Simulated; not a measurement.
Method: DFT PBE, scalar-relativistic, plane waves, PAW. All cells share a 420 eV cutoff and Γ-centred k meshes spaced about 0.3 Å⁻¹ or finer (0.25 for metals, 2π included). Collinear spin where magnetic atoms keep a moment.

These are static total energies at zero pressure.

Two forms of ScTiF₅ were relaxed alike.

1. (ferromagnetic moments up to 1.3 μB)

Space group C2/c (No. 15). a = 7.876 Å, b = 7.988 Å, c = 7.563 Å, α = 90.00°, β = 119.63°, γ = 90.00°
| atom | site | symmetry | x | y | z |
| --- | --- | --- | --- | --- | --- |
| Sc | 4c | -1 | 0.2500 | 0.2500 | 0.0000 |
| Ti | 4d | -1 | 0.2500 | 0.7500 | 0.0000 |
| F | 8f | 1 | 0.6110 | 0.7641 | 0.1720 |
| F | 8f | 1 | 0.2042 | 0.0007 | 0.9687 |
| F | 4e | 2 | 0.5000 | 0.1966 | 0.2500 |

2. (ferromagnetic moments up to 1.1 μB)

Space group P4/mmm (No. 123). a = 3.495 Å, b = 3.495 Å, c = 5.985 Å, α = 90.00°, β = 90.00°, γ = 90.00°
```
atom  site  symmetry       x       y       z
  Sc    1c     4/mmm  0.5000  0.5000  0.0000
  Ti    1b     4/mmm  0.0000  0.0000  0.5000
   F    4i      2mm. 0.0000  0.5000  0.2906
   F    1a     4/mmm  0.0000  0.0000  0.0000
```

Question: Which would you expect to be lower, and how large is the difference?

Answer: Cell 1 is lower, by 263 meV/atom. Cell 1 has space group C2/c (No. 15), 14.8 Å³/atom and a gap of 0.21 eV on its mesh; cell 2 has space group P4/mmm (No. 123), 10.4 Å³/atom and no gap. Counting F atoms around Sc and Ti (those within 1.25 times the shortest such distance or 1.15 times the sum of covalent radii, 1.27 where that leaves under three; a plus sign parts nearer from farther groups), cell 1 has Sc 6, Ti 4+2 and cell 2 has Sc 12, Ti 8. The lower one is the more open, so pressure narrows the difference. In cell 1, Sc has 6 F at 1.99–2.08 Å; Ti is surrounded by 2 F at 2.03 Å, 2 F at 2.16 Å and 2 F at 2.48 Å; around F on a site of symmetry 1 lie 1 Sc at 2.08 Å, 1 Ti at 2.16 Å and 1 Ti at 2.48 Å; 2 more sites not described. In cell 2, around Sc lie 12 F at 2.47 Å; Ti has 8 F at 2.15 Å; F on a site of symmetry 2mm is surrounded by 2 Ti at 2.15 Å, 2 Sc at 2.47 Å and 7 F at 2.47–2.51 Å; 1 more site not described. Both come from trial cells of a structure search.

Kohn–Sham gaps at this level usually fall short of measured ones. In such compounds of Ti a zero gap at this level may well be an artefact, since no Hubbard U is applied. Another magnetic order may lie lower. Small gaps are read on the mesh alone, and bands can cross between its points. Cells relaxed within their symmetry can be saddle points.

Cost: of two of the runs behind this (PBE cell relaxation; inputs of 7 to 14 atoms), the shorter took 84 s of wall time and the longer 18 min, on one thread of Intel Xeon 6975P-C (Granite Rapids). Launch command: `dft run input.yaml --threads 1 --pin off --max-ram 2560MiB --backend cpu --events-out ev --progress --plain --runs-dir out`. The hosts were shared with other jobs. The program was a development build.
